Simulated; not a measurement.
# Pressure against volume in YLuO

The cell was found from a proposed guess, not taken from experiment.

Level of theory: DFT PBE, scalar-relativistic, plane waves, PAW. The final run on the 6-atom cell used 420 eV, a Γ-centred 12×12×4 mesh, 0.10 eV smearing and no spin polarisation.

```xyz
6
Lattice="3.6459 0.0000 0.0000 -1.8229 3.1574 0.0000 0.0000 0.0000 11.9801" Properties=species:S:1:pos:R:3 pbc="T T T"
Y     1.8229    1.0525    4.5420
Y     0.0000    2.1050    7.4381
Lu    0.0000    2.1050    1.4568
Lu    1.8229    1.0525   10.5233
O     1.8229    1.0525    0.9144
O     0.0000    2.1050   11.0657
```

The cell was set to several volumes, with shape and atoms relaxed at each where symmetry leaves them free. Pressure is positive in compression, and energies count from the lowest row. No row has a gap on its mesh.

| row | V (Å³/atom) | P (GPa) | ΔE (meV/atom) |
| --- | --- | --- | --- |
| 1 | 20.227 | 9.74 | 75.7 |
| 2 | 20.917 | 6.80 | 40.7 |
| 3 | 21.606 | ? | ? |
| 4 | 22.296 | 2.02 | 4.2 |
| 5 | 22.985 | 0.01 | 0.0 |
| 6 | 23.675 | -1.72 | 3.7 |
| 7 | 24.364 | -3.20 | 14.3 |
| 8 | 25.284 | -4.82 | 37.5 |

Question: Find B = −V·ΔP/ΔV from rows 4 and 6 and from rows 1 and 2, and from the two its slope B′ and its value B0 at zero pressure.

Answer: Rows 4 and 6 give −(22.296 + 23.675)/2 × (-1.72 − (2.02))/(23.675 − 22.296) = 62.3 GPa at a mean pressure of 0.15 GPa. Rows 1 and 2 give −(20.227 + 20.917)/2 × (6.80 − (9.74))/(20.917 − 20.227) = 87.7 GPa at a mean pressure of 8.27 GPa. So B′ = (87.7 − 62.3)/(8.27 − (0.15)) = 3.13 and B0 = 62.3 − 3.13 × (0.15) = 61.8 GPa. A third-order Birch–Murnaghan fit to all the energies gives B0 = 60.5 GPa and B′ = 3.4.

Question: Estimate the pressure and energy of row 3.

Answer: From row 5, V0 = 22.985 × (1 + (0.01)/61.8) = 22.989 Å³/atom. Murnaghan's form P = (B0/B′)·[(V0/V)^B′ − 1] gives (61.8/3.13) × [(22.989/21.606)^3.13 − 1] = 4.23 GPa; the computed pressure is 4.27 GPa, so the estimate is off by -0.04 GPa. The work of compression from row 4, with the mean of the two pressures, gives ΔE = 4.2 + (4.23 + 2.02)/2 × (22.296 − 21.606)/160.2 × 1000 = 17.7 meV/atom (1 eV/Å³ = 160.2 GPa); the computed value is 17.4 meV/atom.

All volumes keep the k mesh of the relaxed cell. A later test with randomly moved atoms came back to the same energy, though modes that don't fit the test's cell weren't probed.

Wall-clock times with 6 atoms in the input, where recorded: PBE cell relaxation (2 runs), 1.8 to 3.5 min each; PBE fixed-volume relaxation (7 runs), 2.7 to 4 min each. They ran on one thread of Intel Xeon at 2.7 GHz. Launch command: `dft run input.yaml --threads 1 --pin off --max-ram 2560MiB --backend cpu --events-out ev --progress --plain --runs-dir out`. Each time covers all that its run computed. The hosts were shared, so the times are rough. The program was a development build.
